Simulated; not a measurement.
**LaF3 in the Na3As-type structure**

**The experiment.** The Crystallography Open Database holds a cell as deposited of hexagonal LaF3 (space group P6_3/mmc), temperature not stated (1952): a, c = 4.148, 7.354 Å, 13.70 Å³/atom.

The computed numbers are results of PBE, scalar-relativistic (no spin polarisation) in a plane-wave PAW code at 420 eV, 8×8×4 k-mesh, Gaussian smearing of 0.05 eV. The datasets are the program's generated set soft_2.

```yaml
crystal:
  lattice:
    - [4.19815, 0.00000, 0.00000]
    - [-2.09908, 3.63570, 0.00000]
    - [0.00000, 0.00000, 7.38459]
  atoms:
    - { symbol: La, position: [0.33333, 0.66667, 0.25000] }
    - { symbol: La, position: [0.66667, 0.33333, 0.75000] }
    - { symbol: F, position: [0.00000, 0.00000, 0.25000] }
    - { symbol: F, position: [0.00000, 0.00000, 0.75000] }
    - { symbol: F, position: [0.33333, 0.66667, 0.92154] }
    - { symbol: F, position: [0.66667, 0.33333, 0.42154] }
    - { symbol: F, position: [0.66667, 0.33333, 0.07846] }
    - { symbol: F, position: [0.33333, 0.66667, 0.57846] }
```

The start was a prototype's sites filled with these elements; the Crystallography Open Database holds the compound in this structure.

The geometry was relaxed with PBE and stays fixed; the gap of the first row includes a band path, the others are on their meshes. A negative pressure means that the level wants a smaller cell.

| level | k-mesh | gap (eV) | P (GPa) | f electrons (Löwdin) | rough cost (core-min) |
| --- | --- | --- | --- | --- | --- |
| PBE | 8×8×4 | 5.81 | 0.0 | 0.24 | – |

(1) One more run on this cell gave a gap of 6.65 eV, a pressure of -2.7 GPa. Which level was it?
A. r²SCAN (8×8×4, 500 eV)
B. LDA (8×8×4)
C. PBEsol (8×8×4)
D. PBE with spin–orbit coupling (8×8×4)

(2) One more run on this cell gave a gap of 5.72 eV, a pressure of 0.0 GPa. Which level was it?
A. PBEsol (8×8×4)
B. LDA (8×8×4)
C. r²SCAN (8×8×4, 500 eV)
D. PBE with spin–orbit coupling (8×8×4)

Answers:

(1) A.

(2) D.

The levels offered and not asked for:
```csv
level,k-mesh,gap (eV),P (GPa),f electrons (Löwdin),rough cost (core-min)
PBEsol,8×8×4,5.81,-5.0,0.24,0.19
LDA,8×8×4,5.78,-9.3,0.24,0.19
```

**Why the levels differ.**

To first order a pressure P at this geometry moves the equilibrium volume by ΔV/V ≈ P/B0, with B0 = 107 GPa from PBE's equation of state: r²SCAN −2.74/106.7 = −2.6 %, about 13.7 Å³/atom; PBEsol −5.03/106.7 = −4.7 %, about 13.4 Å³/atom; LDA −9.34/106.7 = −8.8 %, about 12.9 Å³/atom (from 14.09). These are estimates, not relaxations, and those over 6 % overshoot where the cell shrinks, since it stiffens.

The database's cell has 13.70 Å³/atom; among these estimates r²SCAN comes closest.

The pressures rise from LDA over PBEsol to PBE. The gradient terms favour an uneven density and so weaken the binding; PBEsol's are smaller than PBE's, and LDA has none.

Spin–orbit coupling narrows the gap on the mesh by 0.09 eV: it mixes and splits the levels near the band edges, and the outer parts move into the gap.

**Against experiment.** PBE gives 4.198, 7.385 Å and 14.09 Å³/atom, +2.9 % in volume (+0.9 % in length) from the database's cell. PBE usually overestimates volumes by a few per cent. The static lattice also lacks zero-point motion and thermal expansion, roughly 0.8 to 2.1 % in volume at 300 K (room temperature assumed) by Grüneisen's rule, γ·3k_BT/(B0·V0) with γ of 1 to 2.5, so its own overestimate is larger than the figure.

Semilocal functionals underestimate band gaps, commonly by a third or more.

Pressures are a third of the stress tensor's trace; costs are rough, on shared cores (Arm Neoverse V1).

LaF3 comes out as a wide-gap ionic insulator, with filled F 2p states below empty La 5d and 4f states. The large gap reflects fluorine's high electronegativity and the closed-shell character of La³⁺. The f population of 0.24 is best read as slight covalent mixing and projection overlap, not as an occupied 4f level.

At fixed geometry, LDA, PBEsol and PBE give nearly the same gap although their pressures differ widely, so their gradient corrections matter for cohesion far more than for the band edges. r²SCAN opens the gap to 6.65 eV, probably because its orbital-dependent potential separates occupied and empty states more strongly.

The match between r²SCAN's estimated volume and the database cell doesn't settle which functional is best: thermal expansion would place the static volume lower, towards PBEsol's estimate. Moreover, LaF3 is known to adopt the tysonite structure, a larger trigonal cell with displaced fluorines. The small hexagonal cell used here cannot accommodate that superstructure, so its relaxation does not show that the idealised arrangement is stable.
